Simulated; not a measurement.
RbH (rocksalt), relaxed with r2SCAN in a PAW code. The symmetry is Fm-3m (No. 225, cubic); a = 6.004 Å in the conventional setting, 27.06 Å³ an atom. Rb has 6 H at 3.00 Å; H has 6 Rb at 3.00 Å.

The axes x, y and z are those of this cell:
```
CELL_PARAMETERS angstrom
0.00000 3.00212 3.00212
3.00212 0.00000 3.00212
3.00212 3.00212 0.00000
ATOMIC_POSITIONS crystal
Rb 0.00000 0.00000 0.00000
H 0.50000 0.50000 0.50000
```

Unstrained: With PBE the gap is 2.911 eV and direct, at L. r2SCAN gives a direct gap of 3.323 eV at L. The HSE06 gap is direct at L: 3.907 eV. Meshes: PBE 8×8×8, r2SCAN 8×8×8, HSE06 6×6×6. Strains are changes of length per length. After each strain the atoms were relaxed again with r2SCAN within the symmetry that the strain leaves, so tilts or polar shifts that break it weren't tested; points keep the names that they have in the unstrained zone. Spin-unpolarised throughout; all numbers are computed.

(1) One strain changed the r2SCAN stress by xx +0.11, yy +0.11, zz +0.79 GPa (compression positive) and the gap by -0.014 eV (PBE), -0.015 eV (r2SCAN), -0.008 eV (HSE06). Which kind of strain was it, and roughly how large?

(2) One strain changed the r2SCAN stress by xx -0.64, yy -0.64, zz -0.64, xy -0.31, xz -0.31, yz -0.31 GPa (compression positive) and the gap by -0.127 eV (PBE), -0.113 eV (r2SCAN), -0.143 eV (HSE06). Which kind of strain was it, and roughly how large?

(3) Estimate what isotropic +5.8 % on every length does to the gap.

Results:

(1) Uniaxial -2.46 % along z, other directions held. The pattern of the stress gives the kind; the size needs the stiffness, so it is an estimate.

(2) Uniaxial +5.85 % along [111], other directions held. The pattern of the stress gives the kind; the size needs the stiffness, so it is an estimate.

(3) PBE: the gap goes from 2.911 to 2.933 eV (+0.022 eV). r2SCAN: the gap goes from 3.323 to 3.349 eV (+0.026 eV). HSE06: the gap goes from 3.907 to 3.885 eV (-0.022 eV). The r2SCAN energy rises by 26.2 meV an atom.

The meshes of the hybrids are coarse, so their gaps aren't converged to the digits shown.

Wall-clock times with 2 atoms in the input: PBE single point (4 runs), 1.8 to 2.4 s each; r2SCAN single point (4 runs), 4 to 5.5 s each; HSE06 single point (4 runs), 80 s to 1.8 min each. They ran on 2 to 4 threads (processor not recorded). Launch command of the longest: `dft run input.yaml --threads 4 --pin off --max-ram 3686MiB --backend cpu --events-out ev --progress --plain --runs-dir out`. This isn't a like-for-like benchmark. The program was a development build.
